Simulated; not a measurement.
Method: DFT PBE, scalar-relativistic, plane waves, PAW. Several structures of OsF2 were relaxed, and the powder pattern of one of them was computed from 10° to 70° in 2θ (λ = 1.5406 Å; lines under 1 % are left out).

Cu Kα1 powder pattern (kinematic, no thermal factors).
```
2θ (°)  relative intensity
 26.41                 100
 34.87                  31
 44.27                  53
 46.61                  40
 54.36                  15
 59.51                  38
 66.23                  17
```

Task: Which structure gives it?
1. Space group R-3m (No. 166), trigonal, a = 3.381 Å, c = 14.884 Å. Around Os lie 6 F at 2.14 Å; F is surrounded by 3 Os at 2.14 Å and 3 F at 2.61 Å.
2. Space group P6/mmm (No. 191), hexagonal, a = 3.894 Å, c = 2.571 Å. Around Os lie 6 F at 2.25 Å and 2 Os at 2.57 Å; around F lie 3 F at 2.25 Å, 3 Os at 2.25 Å and 2 F at 2.57 Å.
3. Space group P4/mmm (No. 123), tetragonal, a = 3.994 Å, c = 2.501 Å. Around Os lie 8 F at 2.36 Å and 2 Os at 2.50 Å; F has 4 Os at 2.36 Å, 2 F at 2.50 Å and 4 F at 2.82 Å.

Result: 2. Its strongest line, at 2θ = 26.41°, has d = λ/(2 sin θ) = 3.373 Å and is the (1 0 0) reflection of the conventional P6/mmm cell with a = 3.894 Å, c = 2.571 Å. The others have their strongest lines at 17.9° (1); 22.2° (3).

The cells needn't be stable.
